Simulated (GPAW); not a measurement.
# CuO (P4_2/mmc) in GPAW: notebook

The runs below take CuO through relaxation of cell and atoms, single point, with mBEEF, PW91+D4, PBE.

Everything below comes from runs of GPAW 26.7.0. Logs are shortened: lines on timing, memory, paths and dates and some standing lists are left out, and cuts for length are marked. The log counts tension as positive stress, the text compression.

### Step 1. The structure

Symmetry: P4_2/mmc, No. 131, tetragonal system. The conventional cell has a = 3.422 Å, b = 3.422 Å, c = 4.260 Å, α = 90.00°, β = 90.00°, γ = 90.00°. Cu (site symmetry mmm) is surrounded by 4 O at 2.02 Å. Around O (site symmetry -4m2) lie 4 Cu at 2.02 Å and 2 O at 2.13 Å.

Measurements of this composition are mostly on another form, of space group No. 15.

### Step 2. Relaxation of cell and atoms, mBEEF

Contents of run.py:

```python
from ase import Atoms
from ase.filters import FrechetCellFilter
from ase.io import write
from ase.optimize import BFGS
from gpaw import GPAW, PW

atoms = Atoms(['Cu', 'Cu', 'O', 'O'],
              cell=[[3.42205097, 0.0, 0.0],
                    [0.0, 3.42205097, 0.0],
                    [0.0, 0.0, 4.26046148]],
              scaled_positions=[[0.0, 0.5, 0.0],
                                [0.5, 0.0, 0.5],
                                [0.0, 0.0, 0.25],
                                [0.0, 0.0, 0.75]],
              pbc=True)

calc = GPAW(mode=PW(800),
            xc='mBEEF',
            kpts={'size': (6, 6, 5), 'gamma': True},
            occupations={'name': 'fermi-dirac', 'width': 0.05},
            nbands=33,
            convergence={'density': 1e-06, 'energy': 1e-06, 'eigenstates': 1e-10},
            maxiter=150,
            txt='gpaw.txt')
atoms.calc = calc
opt = BFGS(FrechetCellFilter(atoms), trajectory='relax.traj', logfile='-')
done = opt.run(fmax=0.02, steps=40)
calc.write('gs.gpw')
write('result.traj', atoms)
print('Converged:', done)
print('Cell:', atoms.cell.cellpar().round(4))
print('Volume:', round(atoms.get_volume(), 4))
print(atoms.get_scaled_positions().round(5))
```

Potentials or basis: GPAW PAW data sets (gpaw-data 1.2.1), pw.

The run is started by

```
$ OMP_NUM_THREADS=1 python run.py
```

gpaw.txt:

```text
__  _  _
 | _ |_)|_||  |
 |__||  | ||/\| - 26.7.0

Input parameters:
  mode=PW(ecut=800.0),
  convergence={'density': 1e-06, 'energy': 1e-06, 'eigenstates': 1e-10},
  kpts=MonkhorstPack(size=(6, 6, 5), gamma=True),
  maxiter=150,
  nbands=33,
  occupations=Occupations(name='fermi-dirac', width=0.05),
  xc=XC(name='mBEEF')

Diagonalizing LCAO Hamiltonian
Converting LCAO to pw mode
   .-------.
  /|       |
 * |       |
 O |       |
 | |       |
 | .-Cu----.
 OCu      /
 *-------*

Atoms  # Å, Bohr magnetons
|   | symbol |        x |        y |        z |    initial magnetic moments |
|---|--------|----------|----------|----------|-----------------------------|
| 0 |     Cu | 0.000000 | 1.711025 | 0.000000 | ( 0.0000,  0.0000,  0.0000) |
| 1 |     Cu | 1.711025 | 0.000000 | 2.130231 | ( 0.0000,  0.0000,  0.0000) |
| 2 |      O | 0.000000 | 0.000000 | 1.065115 | ( 0.0000,  0.0000,  0.0000) |
| 3 |      O | 0.000000 | 0.000000 | 3.195346 | ( 0.0000,  0.0000,  0.0000) |

Unit cell  # Å
| periodic |        x |        y |        z |  lengths |    angles |
|----------|----------|----------|----------|----------|-----------|
|      yes | 3.422051 | 0.000000 | 0.000000 | 3.422051 | 90.000000 |
|      yes | 0.000000 | 3.422051 | 0.000000 | 3.422051 | 90.000000 |
|      yes | 0.000000 | 0.000000 | 4.260461 | 4.260461 | 90.000000 |

Number of symmetries: 8
Symmetry operations  # r_c * U_cc + t_c -> r_c
|   | kind |            matrix            |
|---|------|------------------------------|
| 0 |  E   |  1, 0, 0,  0, 1, 0,  0, 0, 1 |
| 1 |  σ   |  1, 0, 0,  0, 1, 0,  0, 0,-1 |
| 2 |  σ   |  1, 0, 0,  0,-1, 0,  0, 0, 1 |
| 3 |  C2  |  1, 0, 0,  0,-1, 0,  0, 0,-1 |
| 4 |  σ   | -1, 0, 0,  0, 1, 0,  0, 0, 1 |
| 5 |  C2  | -1, 0, 0,  0, 1, 0,  0, 0,-1 |
| 6 |  C2  | -1, 0, 0,  0,-1, 0,  0, 0, 1 |
| 7 |  i   | -1, 0, 0,  0,-1, 0,  0, 0,-1 |
[... 204 lines left out ...]
Forces  # eV/Ang
|       x |       y |        z |
|---------|---------|----------|
| 0.00000 | 0.00000 |  0.00000 |  # Cu   0
| 0.00000 | 0.00000 |  0.00000 |  # Cu   1
| 0.00000 | 0.00000 |  0.00000 |  # O    2
| 0.00000 | 0.00000 | -0.00000 |  # O    3

Interpolating wave functions to new cell
   .-------.
  /|       |
 * |       |
 O |       |
 | |       |
 | .-Cu----.
 O/u      /
 *-------*

Atoms  # Å, Bohr magnetons
|   | symbol |        x |        y |        z |    initial magnetic moments |
|---|--------|----------|----------|----------|-----------------------------|
| 0 |     Cu | 0.000000 | 1.703305 | 0.000000 | ( 0.0000,  0.0000,  0.0000) |
| 1 |     Cu | 1.703305 | 0.000000 | 2.143566 | ( 0.0000,  0.0000,  0.0000) |
| 2 |      O | 0.000000 | 0.000000 | 1.071783 | ( 0.0000,  0.0000,  0.0000) |
| 3 |      O | 0.000000 | 0.000000 | 3.215349 | ( 0.0000,  0.0000,  0.0000) |

Unit cell  # Å
| periodic |        x |        y |        z |  lengths |    angles |
|----------|----------|----------|----------|----------|-----------|
|      yes | 3.406611 | 0.000000 | 0.000000 | 3.406611 | 90.000000 |
|      yes | 0.000000 | 3.406611 | 0.000000 | 3.406611 | 90.000000 |
|      yes | 0.000000 | 0.000000 | 4.287132 | 4.287132 | 90.000000 |

Number of symmetries: 8
Symmetry operations  # r_c * U_cc + t_c -> r_c
|   | kind |            matrix            |
|---|------|------------------------------|
| 0 |  E   |  1, 0, 0,  0, 1, 0,  0, 0, 1 |
| 1 |  σ   |  1, 0, 0,  0, 1, 0,  0, 0,-1 |
| 2 |  σ   |  1, 0, 0,  0,-1, 0,  0, 0, 1 |
| 3 |  C2  |  1, 0, 0,  0,-1, 0,  0, 0,-1 |
| 4 |  σ   | -1, 0, 0,  0, 1, 0,  0, 0, 1 |
| 5 |  C2  | -1, 0, 0,  0, 1, 0,  0, 0,-1 |
| 6 |  C2  | -1, 0, 0,  0,-1, 0,  0, 0, 1 |
| 7 |  i   | -1, 0, 0,  0,-1, 0,  0, 0,-1 |
[... 218 lines left out ...]
           Cu
       O
        Cu

Atoms  # Å, Bohr magnetons
|   | symbol |        x |         y |        z |    initial magnetic moments |
|---|--------|----------|-----------|----------|-----------------------------|
| 0 |     Cu | 0.000000 |  1.642158 | 0.000000 | ( 0.0000,  0.0000,  0.0000) |
[... 40 lines left out ...]
|      yes | 0.000000 |  3.047621 | 0.000000 | 3.047621 | 90.000000 |
|      yes | 0.000000 |  0.000000 | 4.980937 | 4.980937 | 90.000000 |

Number of symmetries: 8
Symmetry operations  # r_c * U_cc + t_c -> r_c
|   | kind |            matrix            |
|---|------|------------------------------|
| 0 |  E   |  1, 0, 0,  0, 1, 0,  0, 0, 1 |
| 1 |  σ   |  1, 0, 0,  0, 1, 0,  0, 0,-1 |
| 2 |  σ   |  1, 0, 0,  0,-1, 0,  0, 0, 1 |
| 3 |  C2  |  1, 0, 0,  0,-1, 0,  0, 0,-1 |
| 4 |  σ   | -1, 0, 0,  0, 1, 0,  0, 0, 1 |
| 5 |  C2  | -1, 0, 0,  0, 1, 0,  0, 0,-1 |
| 6 |  C2  | -1, 0, 0,  0,-1, 0,  0, 0, 1 |
| 7 |  i   | -1, 0, 0,  0,-1, 0,  0, 0,-1 |
[... 219 lines left out ...]
       O
        Cu

Atoms  # Å, Bohr magnetons
|   | symbol |         x |         y |        z |    initial magnetic moments |
|---|--------|-----------|-----------|----------|-----------------------------|
| 0 |     Cu | -0.000000 |  1.476673 | 0.000000 | ( 0.0000,  0.0000,  0.0000) |
| 1 |     Cu |  1.476676 | -0.000000 | 2.591496 | ( 0.0000,  0.0000,  0.0000) |
| 2 |      O | -0.000000 | -0.000000 | 1.295715 | ( 0.0000,  0.0000,  0.0000) |
| 3 |      O | -0.000000 | -0.000000 | 3.887277 | ( 0.0000,  0.0000,  0.0000) |

Unit cell  # Å
| periodic |         x |         y |         z |  lengths |    angles |
|----------|-----------|-----------|-----------|----------|-----------|
|      yes |  2.953352 | -0.000000 | -0.000000 | 2.953352 | 90.000000 |
|      yes | -0.000000 |  2.953345 | -0.000000 | 2.953345 | 90.000000 |
|      yes |  0.000000 | -0.000000 |  5.182992 | 5.182992 | 90.000000 |

Number of symmetries: 8
Symmetry operations  # r_c * U_cc + t_c -> r_c
|   | kind |            matrix            |
|---|------|------------------------------|
| 0 |  E   |  1, 0, 0,  0, 1, 0,  0, 0, 1 |
| 1 |  σ   |  1, 0, 0,  0, 1, 0,  0, 0,-1 |
| 2 |  σ   |  1, 0, 0,  0,-1, 0,  0, 0, 1 |
| 3 |  C2  |  1, 0, 0,  0,-1, 0,  0, 0,-1 |
| 4 |  σ   | -1, 0, 0,  0, 1, 0,  0, 0, 1 |
| 5 |  C2  | -1, 0, 0,  0, 1, 0,  0, 0,-1 |
| 6 |  C2  | -1, 0, 0,  0,-1, 0,  0, 0, 1 |
| 7 |  i   | -1, 0, 0,  0,-1, 0,  0, 0,-1 |
[... 196 lines left out ...]
No gap
No difference between direct/indirect transitions

Stress tensor  # eV/Ang^3
|        x |        y |        z |
|----------|----------|----------|
| 0.015296 | 0.000000 | 0.000000 |
| 0.000000 | 0.015290 | 0.000000 |
| 0.000000 | 0.000000 | 0.020299 |

Forces  # eV/Ang
|       x |       y |        z |
|---------|---------|----------|
| 0.00000 | 0.00000 |  0.00000 |  # Cu   0
| 0.00000 | 0.00000 |  0.00000 |  # Cu   1
| 0.00000 | 0.00000 | -0.00771 |  # O    2
| 0.00000 | 0.00000 |  0.00771 |  # O    3
[... 231 lines left out ...]
No gap
No difference between direct/indirect transitions

Stress tensor  # eV/Ang^3
|        x |         y |         z |
|----------|-----------|-----------|
| 0.012545 |  0.000000 |  0.000000 |
| 0.000000 |  0.012503 | -0.000000 |
| 0.000000 | -0.000000 |  0.019617 |

Forces  # eV/Ang
|       x |       y |        z |
|---------|---------|----------|
| 0.00000 | 0.00000 |  0.00000 |  # Cu   0
| 0.00000 | 0.00000 |  0.00000 |  # Cu   1
| 0.00000 | 0.00000 | -0.00545 |  # O    2
| 0.00000 | 0.00000 |  0.00545 |  # O    3
[... 231 lines left out ...]
No gap
No difference between direct/indirect transitions

Stress tensor  # eV/Ang^3
|        x |         y |         z |
|----------|-----------|-----------|
| 0.002342 |  0.000000 |  0.000000 |
| 0.000000 |  0.002132 | -0.000000 |
| 0.000000 | -0.000000 |  0.009513 |

Forces  # eV/Ang
|        x |       y |        z |
|----------|---------|----------|
| -0.00000 | 0.00000 |  0.00000 |  # Cu   0
|  0.00000 | 0.00000 |  0.00000 |  # Cu   1
|  0.00000 | 0.00000 |  0.00563 |  # O    2
|  0.00000 | 0.00000 | -0.00563 |  # O    3
[... 231 lines left out ...]
No gap
No difference between direct/indirect transitions

Stress tensor  # eV/Ang^3
|         x |         y |         z |
|-----------|-----------|-----------|
| -0.000205 |  0.000000 |  0.000000 |
|  0.000000 | -0.000441 | -0.000000 |
|  0.000000 | -0.000000 |  0.002779 |

Forces  # eV/Ang
|        x |       y |        z |
|----------|---------|----------|
| -0.00000 | 0.00000 |  0.00000 |  # Cu   0
|  0.00000 | 0.00000 |  0.00000 |  # Cu   1
|  0.00000 | 0.00000 |  0.00800 |  # O    2
|  0.00000 | 0.00000 | -0.00800 |  # O    3
[... 231 lines left out ...]
No gap
No difference between direct/indirect transitions

Stress tensor  # eV/Ang^3
|         x |         y |        z |
|-----------|-----------|----------|
| -0.000153 |  0.000000 | 0.000000 |
|  0.000000 | -0.000333 | 0.000000 |
|  0.000000 |  0.000000 | 0.000034 |

Forces  # eV/Ang
|       x |       y |        z |
|---------|---------|----------|
| 0.00000 | 0.00000 |  0.00000 |  # Cu   0
| 0.00000 | 0.00000 |  0.00000 |  # Cu   1
| 0.00000 | 0.00000 |  0.00564 |  # O    2
| 0.00000 | 0.00000 | -0.00564 |  # O    3

# Writing to gs.gpw (mode='')
```

Run time: 16 min. Hardware: 1 thread of AMD EPYC 9R45 (Zen 5), shared host; peak memory 1.2 GiB.

What came out:

```yaml
Free_energy: -151.7402 eV
Relaxed_volume: 11.09 Å³/atom
Relaxed_cell: a = 2.933 Å, b = 2.933 Å, c = 5.159 Å, α = 90.00°, β = 90.00°, γ = 90.00°
Space_group_after_relaxing_to_0.05_Å: P4_2/mmc (No. 131)
Energy_gained_by_relaxing: 415.3 meV/atom
Ionic_steps: 10
Pressure_after_relaxing: 0.0 GPa
Largest_force_after_relaxing: 0.006 eV/Å
Band_gap_on_the_k_mesh: none (metal or under the smearing width)
```

Forces in eV/Å, atoms in the order of the input:
```
Cu   0.000  0.000  0.000
Cu   0.000  0.000  0.000
O    0.000  0.000  0.006
O    0.000  0.000 -0.006
```

The path:
```
step  energy change (eV)  largest force (eV/Å)  pressure (GPa)  volume (Å³)
   1              0.0000                0.0000           -3.36        49.89
   2             -0.0886                0.0000           -3.43        49.75
   3             -0.7601                0.0000           -3.80        48.62
   4             -1.2803                0.0000           -3.79        47.46
   5             -1.5825                0.0009           -3.33        46.26
   6             -1.6577                0.0077           -2.72        45.21
   7             -1.6586                0.0054           -2.39        45.07
   8             -1.6607                0.0056           -0.75        44.52
   9             -1.6610                0.0080           -0.11        44.37
  10             -1.6611                0.0056            0.02        44.37
```

Final structure:
```
CELL_PARAMETERS angstrom
2.93254 0.00000 0.00000
0.00000 2.93262 0.00000
0.00000 0.00000 5.15881
ATOMIC_POSITIONS crystal
Cu 0.00000 0.50000 0.00000
Cu 0.50000 0.00000 0.50000
O 0.00000 0.00000 0.24984
O 0.00000 0.00000 0.75016
```

Caveat: with this Cu data set, volumes or pressures lay over 1.5 % or 2 GPa off other programs in two to four cells of ten; the real-space grid changes only in steps as the cell moves; the PAW data sets were made with another functional, which shifts forces and pressure a little; the run has no spin polarisation; semilocal functionals often make such compounds metallic where correlation or magnetic order opens a gap, which also shifts bond lengths.

### Step 3. Relaxation of cell and atoms, PW91+D4

Contents of run.py:

```python
from ase.calculators.mixing import SumCalculator
from ase.filters import FrechetCellFilter
from ase.io import read, write
from ase.optimize import LBFGS
from dftd4.ase import DFTD4
from gpaw import GPAW, PW, setup_paths

setup_paths.insert(0, '.')

atoms = read('POSCAR')

calc = GPAW(mode=PW(800),
            xc='GGA_X_PW91+GGA_C_PW91',
            kpts={'size': (6, 6, 5), 'gamma': True},
            occupations={'name': 'fermi-dirac', 'width': 0.05},
            nbands=33,
            convergence={'density': 1e-05, 'energy': 1e-05},
            maxiter=150,
            txt='gpaw.txt')
atoms.calc = SumCalculator([calc, DFTD4(method='pw91')])
opt = LBFGS(FrechetCellFilter(atoms), trajectory='relax.traj', logfile='-')
done = opt.run(fmax=0.02, steps=100)
calc.write('gs.gpw')
write('result.traj', atoms)
print('Converged:', done)
print('Cell:', atoms.cell.cellpar().round(4))
print('Volume:', round(atoms.get_volume(), 4))
print(atoms.get_scaled_positions().round(5))
```

Contents of POSCAR:

```
CuO
1.0
    3.4220509700      0.0000000000      0.0000000000
    0.0000000000      3.4220509700      0.0000000000
    0.0000000000      0.0000000000      4.2604614800
Cu O
2 2
Direct
    0.0000000000      0.5000000000      0.0000000000
    0.5000000000      0.0000000000      0.5000000000
    0.0000000000      0.0000000000      0.2500000000
    0.0000000000      0.0000000000      0.7500000000
```

Potentials or basis: PAW data sets generated in the run's folder for this functional, pw.

The run is started by

```
$ gpaw-setup -f GGA_X_PW91+GGA_C_PW91 Cu O
$ OMP_NUM_THREADS=1 python run.py
```

Run time: 4.1 min. Hardware: 1 thread of AMD EPYC 9R45 (Zen 5), shared host; peak memory 0.39 GiB.

The run converged. Its results:

```yaml
Free_energy: -21.1745 eV
Relaxed_volume: 11.02 Å³/atom
Relaxed_cell: a = 2.921 Å, b = 2.921 Å, c = 5.168 Å, α = 90.00°, β = 90.00°, γ = 90.00°
Space_group_after_relaxing_to_0.05_Å: P4_2/mmc (No. 131)
Energy_gained_by_relaxing: 386.1 meV/atom
Ionic_steps: 10
Pressure_after_relaxing: 0.0 GPa
Band_gap_on_the_k_mesh: none (metal or under the smearing width)
Dispersion_energy_per_atom: -0.244 eV
```

Stress tensor (GPa, compression positive):
```
 0.08  0.00  0.00
 0.00  0.08  0.00
 0.00  0.00 -0.08
```

Step by step:
```csv
step,energy change (eV),largest force (eV/Å),pressure (GPa),volume (Å³)
1,0.0000,0.0000,-4.78,49.89
2,-0.0786,0.0000,-4.65,49.69
3,-0.7550,0.0001,-3.31,47.90
4,-1.2479,0.0001,-1.46,46.22
5,-1.5009,0.0000,0.60,44.64
6,-1.5409,0.0000,1.52,43.79
7,-1.5414,0.0000,1.38,43.77
8,-1.5424,0.0000,0.98,43.83
9,-1.5436,0.0000,0.37,43.98
10,-1.5444,0.0000,0.03,44.09
```

Final structure:
```xyz
4
Lattice="2.9211 0.0000 0.0000 0.0000 2.9211 0.0000 0.0000 0.0000 5.1676" Properties=species:S:1:pos:R:3 pbc="T T T"
Cu    0.0000    1.4605    0.0000
Cu    1.4605    0.0000    2.5838
O     0.0000    0.0000    1.2919
O     0.0000    0.0000    3.8757
```

Levels at points of the mesh, in eV from the Fermi level:
```tsv
k point	band 13	band 14	band 15	band 16	band 17	band 18	band 19	band 20	band 21	band 22
(0.00, 0.00, 0.00)	-2.42	-2.40	-2.31	-1.97	0.67	0.67	1.44	6.17	7.28	13.37
(0.00, 0.50, 0.00)	-2.29	-1.91	-1.59	-1.51	0.22	0.47	3.65	5.92	6.52	11.03
(0.50, 0.00, 0.00)	-2.29	-1.91	-1.59	-1.51	0.22	0.47	3.65	5.92	6.52	11.03
(0.50, 0.50, 0.00)	-2.36	-2.36	-1.61	-1.20	-1.20	1.14	2.18	7.16	9.86	9.86
```

Caveat: with this Cu data set, volumes or pressures lay over 1.5 % or 2 GPa off other programs in two to four cells of ten; the real-space grid changes only in steps as the cell moves; the run has no spin polarisation; semilocal functionals often make such compounds metallic where correlation or magnetic order opens a gap, which also shifts bond lengths; pairwise dispersion overbinds metals, which lowers pressure and volume. With open d or f shells a metallic result of PW91 can be an artefact of self-interaction; +U or a hybrid may open a gap.

### Step 4. Single point, PBE

Contents of run.py:

```python
from ase.dft.bandgap import bandgap
from ase.io import read, write
from ase.units import GPa
from gpaw import GPAW, PW

atoms = read('CuO.xyz')

calc = GPAW(mode=PW(550),
            xc='PBE',
            kpts={'size': (6, 6, 5), 'gamma': True},
            occupations={'name': 'fermi-dirac', 'width': 0.05},
            nbands=33,
            maxiter=120,
            txt='gpaw.txt')
atoms.calc = calc
energy = atoms.get_potential_energy()
forces = atoms.get_forces()
stress = atoms.get_stress()
calc.write('gs.gpw')
write('result.traj', atoms)
print(f'Energy: {energy:.6f} eV')
print('Forces (eV/A):')
print(forces.round(4))
print('Stress (GPa):', (stress / GPa).round(3))
print('Fermi level:', round(calc.get_fermi_level(), 4), 'eV')
print(f'Gap: {bandgap(calc)[0]:.4f} eV, direct: {bandgap(calc, direct=True)[0]:.4f} eV')
```

Contents of CuO.xyz:

```xyz
4
Lattice="3.4220509700 0.0000000000 0.0000000000 0.0000000000 3.4220509700 0.0000000000 0.0000000000 0.0000000000 4.2604614800" Properties=species:S:1:pos:R:3 pbc="T T T"
Cu     0.0000000000      1.7110254850      0.0000000000
Cu     1.7110254850      0.0000000000      2.1302307400
O      0.0000000000      0.0000000000      1.0651153700
O      0.0000000000      0.0000000000      3.1953461100
```

Potentials or basis: GPAW PAW data sets (gpaw-data 1.2.1), pw.

The run is started by

```
$ OMP_NUM_THREADS=1 python run.py
```

Wall time 47 s (1 thread of Arm Neoverse V1, shared host); peak memory 0.19 GiB.

The run converged, but some of its settings lie outside the range that counts as converged, so its numbers aren't taken as properties of the crystal.

Results:

```yaml
Free_energy: -18.1511 eV
Pressure: -8.3 GPa
Band_gap_on_the_k_mesh: none (metal or under the smearing width)
```

Caveat: with this Cu data set, volumes or pressures lay over 1.5 % or 2 GPa off other programs in two to four cells of ten; the cutoff is short for stress and forces, so pressures can be off by a GPa or more; the run has no spin polarisation; semilocal functionals often make such compounds metallic where correlation or magnetic order opens a gap, which also shifts bond lengths.
